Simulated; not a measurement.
**Kick test of a cell of Rb₂HgN**

The structure comes from a generated guess, relaxed at this level; another structure or a mixture of phases may lie lower.

Method: DFT PBE, scalar-relativistic, plane waves, PAW. Settings: cutoff 420 eV, Γ-centred mesh 14×14×6 on the computed 4-atom cell, Gaussian smearing of 0.10 eV; no spin polarisation.

The cell below (4 atoms, space group P4/mmm (No. 123)) is relaxed within its symmetry.

```cif
data_structure
_symmetry_space_group_name_H-M 'P 1'
_symmetry_Int_Tables_number 1
_cell_length_a 3.5888
_cell_length_b 3.5888
_cell_length_c 9.5872
_cell_angle_alpha 90.000
_cell_angle_beta 90.000
_cell_angle_gamma 90.000
_cell_volume 123.48
loop_
_atom_site_label
_atom_site_type_symbol
_atom_site_fract_x
_atom_site_fract_y
_atom_site_fract_z
_atom_site_occupancy
Rb1 Rb 0.50000 0.50000 0.67213 1
Rb2 Rb 0.50000 0.50000 0.32787 1
Hg1 Hg 0.00000 0.00000 0.00000 1
N1 N 0.00000 0.00000 0.50000 1
```

For the test a repeat of it with 8 atoms (edges 3.59, 3.59, 19.17 Å) was strained at random (σ = 1.5 % a component), the atoms were moved at random (σ = 0.05 Å), and all was relaxed again on a coarse 6×6×1 mesh (in the run’s order of axes) with 0.20 eV smearing, with no symmetry imposed.

These runs have no spin–orbit coupling, which can matter for Hg. An odd number of electrons in the primitive cell allows no gap without spin; a larger cell or a magnetic state could open one. The cell is a metal run without spin; a magnetic state may lie lower.

Question: Does it come back?

Answer: It returns, within 1 meV/atom of the unmoved cell on that mesh and with the same symmetry when read at 0.1 Å (P1 at 0.01 Å, so small strains and shifts remain). No instability shows in this cell; modes of other wave vectors, which need another repeat, aren't tested. Another cell of Rb2HgN relaxed alike, in Amm2, lies 184 meV/atom lower, so this cell isn't the stable form at this level.

Wall times, where recorded: PBE single point (8 atoms), 7 s; PBE cell relaxation (3 runs, 4 to 8 atoms), 1.7 to 16 min each. They ran on one thread of Arm Neoverse V1. Launch command: `dft run input.yaml --threads 1 --pin off --max-ram 2560MiB --backend cpu --events-out ev --progress --plain --runs-dir out`. This isn't a like-for-like benchmark. The hosts were shared, so the times are rough. The program was a development build.
